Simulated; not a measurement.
**Replacing Sb by Si in BaLi₂Mg₂Sb₂**

```
CELL_PARAMETERS angstrom
4.85149 0.00000 0.00000
-2.42574 4.20151 0.00000
0.00000 -2.80101 9.17574
ATOMIC_POSITIONS crystal
Ba 0.00000 0.00000 0.00000
Mg 0.86435 0.72870 0.59305
Mg 0.13565 0.27130 0.40695
Li 0.42960 0.85920 0.28880
Li 0.57040 0.14080 0.71120
Sb 0.75706 0.51412 0.27118
Sb 0.24294 0.48588 0.72882
```

Method: r2SCAN, PAW datasets, plane waves to 500 eV, 6×6×6 Γ-centred mesh, methfessel-paxton occupations of width 0.016 eV. Spin: none. Single points at fixed atoms.

Now every Sb is replaced by Si on the same fractional sites, and the cell goes from 26.72 to 21.87 Å³ an atom (a = 4.538 Å, b = 4.538 Å, c = 8.974 Å, α = 104.65°, β = 90.00°, γ = 120.00°; 7×7×7 Γ-centred mesh, methfessel-paxton occupations of width 0.190 eV).

Q: What changes?

A: The runs give:

```csv
quantity,BaLi₂Mg₂Sb₂,BaLi2Mg2Si2
pressure (GPa),-1.5,1.2
formation energy (eV/atom),-0.612,-0.366
```

Mean Bader charges in e: Sb -2.80 becomes Si -2.93; Ba +1.10 → +1.21, Mg +1.41 → +1.48, Li +0.84 → +0.84. Si is less electronegative than Sb (Pauling 1.90 against 2.05) and has 1 outer electron fewer; its site ends 0.13 e more negative. Neither shows a clear gap on its mesh. At these unrelaxed cells the formation energy of BaLi₂Mg₂Sb₂ is the lower, by 0.25 eV an atom.

Origins: BaLi2Mg2Sb2, a known structure type with other elements put in, at an estimated volume; BaLi2Mg2Si2, a known structure type with other elements put in, at an estimated volume. An invented cell need not be a known compound.

Caveats: atoms and cells are not relaxed; wide smearing; pressure is positive in compression; a dash marks a value that doesn't apply or isn't given.

Timing: of two timed runs behind this (inputs of 7 atoms), the shorter needed 66 s of wall time and the longer 1.8 min, on one thread (processor not recorded). The program was a development build.
